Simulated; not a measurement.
`BN(B)C` + `CC(=O)O` → `BOC(C)=O` + `BNC` at 700 K and 1 bar (ligand exchange at a B–N bond).

Program: an electronic-structure code. Geometries: PBE0-D4/def2-TZVP. ΔE: electronic, gas phase. CCSD(T)/CBS adds triple-zeta CCSD(T) − MP2 to the extrapolated MP2 energy (def2 sets, frozen cores). This one scheme is used for every species. Each species was taken in one conformer, which may not be the lowest.

```tsv
species	CCSD(T)/CBS energy (Eh)	H − E (kJ/mol)	S (J/(mol·K))
`BN(B)C`	-146.59307	298.9	409.8
`CC(=O)O`	-228.87529	215.3	365.4
`BOC(C)=O`	-254.28820	259.9	420.4
`BNC`	-121.18426	253.9	346.7
```

H − E and S are ideal-gas, rigid-rotor, harmonic terms from PBE0-D4/def2-TZVP, for one conformer and one mirror image of each species. 1 Eh = 2625.50 kJ/mol, R = 8.31446 J/(mol·K).

**Question.** By hand: ΔE, ΔH, ΔS and ΔG.

**Answer.** ΔE = (-254.28820) + (-121.18426) − (-146.59307) − (-228.87529) = -0.00410 Eh = -10.8 kJ/mol. Δ(H − E) = 259.9 + 253.9 − 298.9 − 215.3 = -0.4, so ΔH = -11.2 kJ/mol. ΔS = 420.4 + 346.7 − 409.8 − 365.4 = -8.1 J/(mol·K). ΔG = -11.2 − 700 × (-8.1)/1000 = -5.5 kJ/mol.

**Question.** By hand: the equilibrium constant, and the temperature at which ΔG would vanish if ΔH and ΔS stayed fixed.

**Answer.** log₁₀ K = −ΔG/(RT ln 10) = 0.4. ΔG = 0 at ΔH/ΔS = 1383 K, though so small a ΔS makes that figure unsure.

TΔS isn't small against ΔH here. The sign of ΔG lies within the doubt. A doubt of 5 kJ/mol in ΔE shifts log₁₀ K by 0.4 here. Other conformers and mirror images would add mixing entropy, several J/(mol·K) or more a flexible species. Modes under 60 cm⁻¹, often nearly free rotors, make the harmonic entropy too high. These are equilibria of isolated gas molecules and say nothing of rates. Largest T1 diagnostic: 0.015 (customary marks: 0.02 for closed shells, 0.045 for open ones).

Wall times of runs on species here (8 to 11 atoms): PBE0-D4/def2-TZVP relaxation (4 runs), 4.7 to 39 s each; PBE0-D4/def2-TZVP vibrational analysis (4 runs), 28 s to 1.9 min each. They ran on 2 to 4 threads of various AMD EPYC and Arm Neoverse processors (where recorded). Some hosts were shared with other jobs. The program was a development build.
